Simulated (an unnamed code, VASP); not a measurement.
**One calculation of Fe, two programs**

```xyz
2
Lattice="0.0000 2.4399 2.4399 2.4399 0.0000 2.4399 2.4399 2.4399 0.0000" Properties=species:S:1:pos:R:3 pbc="T T T"
Fe    0.6100    0.6100    0.6100
Fe    4.2698    4.2698    4.2698
```

Alike in both runs: task single point; functional LDA; k mesh 13 × 13 × 13; occupations fermi-dirac, width 0.1 eV; no spin polarisation.

|  | VASP | unnamed code |
| --- | --- | --- |
| version | VASP 6.6.1 | unnamed code |
| potentials or method | VASP PAW LDA potentials, release 64 (Fe) | plane waves (420 eV) with PAW, scalar-relativistic |
| plane-wave cutoff (eV) | 520 | 420 |
| valence electrons in the cell | 16 | 32 |

|  | VASP | unnamed code | unnamed code less VASP |
| --- | --- | --- | --- |
| pressure (GPa) | -13.5 | -12.3 | +1.26 |

The two sets of potentials don't hold the same shells in valence. The unnamed code warned: «pseudo_functional_mismatch».

Caveats: the run has no spin polarisation. Spin polarisation is off, so any magnetic state and its effect on volume and gap are missing.

Cost of the runs:

|  | VASP | unnamed code |
| --- | --- | --- |
| wall time | not given | 1.7 s |
| run on | 1 core | 2 threads |
| processor | Intel Xeon 6975P-C (Granite Rapids) | Arm Neoverse V1 |
| launch command | `mpirun -np 1 vasp_std > vasp.out` | not recorded |

Each run was timed once on a shared host, so it is rough. A time includes anything else that the run computed. The unnamed code was a development build.
